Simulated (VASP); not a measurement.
Here is a VASP 6.6.1 calculation.

Contents of INCAR:

```
SYSTEM = TaAlO4
  PREC = Normal
  ENCUT = 520
  EDIFF = 1E-4
  ISMEAR = 0
  SIGMA = 0.15
  LREAL = .False.
  LASPH = .True.
  NELM = 60
  ALGO = Fast
  ISIF = 3
  LWAVE = .False.
  LCHARG = .False.
  GGA = PE
  IBRION = 2
  NSW = 24
  EDIFFG = -0.08
```

KPOINTS

```
regular mesh
0
Gamma
  4 4 3
  0 0 0
```

File POSCAR:

```
TaAlO4
1.0
    2.8054686100     -2.7550801200      0.0000000000
    2.8054686100      2.7550801200      0.0000000000
   -2.2112908400      0.0000000000      5.2236703200
Ta Al O
1 1 4
Direct
    0.9467550000      0.0532450000      0.0000000000
    0.2918760100      0.7081239900      0.5000000000
    0.4866970000      0.9969130200      0.9506149900
    0.1645200000      0.1347240100      0.3482500000
    0.8652759900      0.8354800000      0.6517500000
    0.0030869800      0.5133030000      0.0493850100
```

Potentials or basis: VASP PAW PBE potentials, release 64 (Ta_pv, Al, O).

The run is started by

```bash
$ cat potpaw_PBE.64/Ta_pv/POTCAR potpaw_PBE.64/Al/POTCAR potpaw_PBE.64/O/POTCAR > POTCAR
$ mpirun -np 1 vasp_std > vasp.out
```

**Question.** What does it give for the band gap on the k mesh?

**Answer.** 2.33 eV, indirect (least direct gap 2.55 eV).

**Question.** What does it give for the relaxed cell?

**Answer.** a = 3.842 Å, b = 3.842 Å, c = 5.492 Å, α = 110.41°, β = 110.41°, γ = 90.04°.

**Question.** What does it give for the relaxed volume?

**Answer.** 11.75 Å³/atom.

Stress tensor (GPa, compression positive):
```
 0.04  0.00  0.12
 0.00 -0.12  0.00
 0.12  0.00  0.18
```

Caveat: spin-orbit coupling is left out, which moves the levels of the heavy elements; an odd mesh through Γ misses points on the zone boundary, where band edges often lie. As with any semilocal functional, this PBE gap is likely too small.

The PBE cell relaxation behind this (6 atoms in its input) took 79 s on one MPI rank of Intel Xeon 6975P-C (Granite Rapids). The host was shared, so the time is rough.
